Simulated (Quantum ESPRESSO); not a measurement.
The system is Al2BP.

```xyz
4
Lattice="3.4310 0.0000 0.0000 -1.7155 2.9713 0.0000 0.0000 0.0000 6.6748" Properties=species:S:1:pos:R:3 pbc="T T T"
Al    0.0000    1.9809    6.2071
Al    1.7155    0.9904    3.1604
B     0.0000    1.9809    4.1291
P     1.7155    0.9904    0.7936
```

The cell was built by a generator and needn't be a form met in nature.

```yaml
Program: Quantum ESPRESSO 7.5
Task: phonons
Functional: PBEsol
Potentials_or_basis: PseudoDojo 0.4.1 SR PBEsol standard
Cutoff: 1034 eV
Density_cutoff: 4136 eV
k_mesh: 8 × 8 × 3
Occupations: cold, width 0.2 eV
Spin: no spin polarisation
Mixing_beta: 0.5
Most_SCF_iterations: 120
SCF_threshold: 8e-10 Ry
```

The cell and the atoms were relaxed first, to 17.15 Å³/atom (a = 3.443 Å, b = 3.443 Å, c = 6.683 Å, α = 90.00°, β = 90.00°, γ = 120.00°), and the response was taken there.

```
Al B P
1.0
     3.44328    0.00004    0.00000
    -1.72161    2.98200    0.00000
     0.00000    0.00000    6.68263
Al B P
2 1 1
Direct
  0.33333 0.66667 0.93127
  0.66667 0.33333 0.47219
  0.33333 0.66667 0.61902
  0.66667 0.33333 0.11845
```

Problem. What is the highest optical frequency at the zone centre?

Solution. 695 cm⁻¹, a mode of symmetry A (IR and Raman).

Optical modes at Γ, degenerate ones joined:
```
cm⁻¹  components  symmetry     active in
  99           2         A  IR and Raman
 288           1         A  IR and Raman
 341           2         A  IR and Raman
 387           2         A  IR and Raman
 436           1         A  IR and Raman
 695           1         A  IR and Raman
```

Caveat: the k mesh is coarse; the mesh is thin for the phonons of a metal.

Time and hardware: the PBEsol phonon run behind this needed 23 min on 4 MPI ranks of Arm Neoverse V1. The host was shared with other jobs.
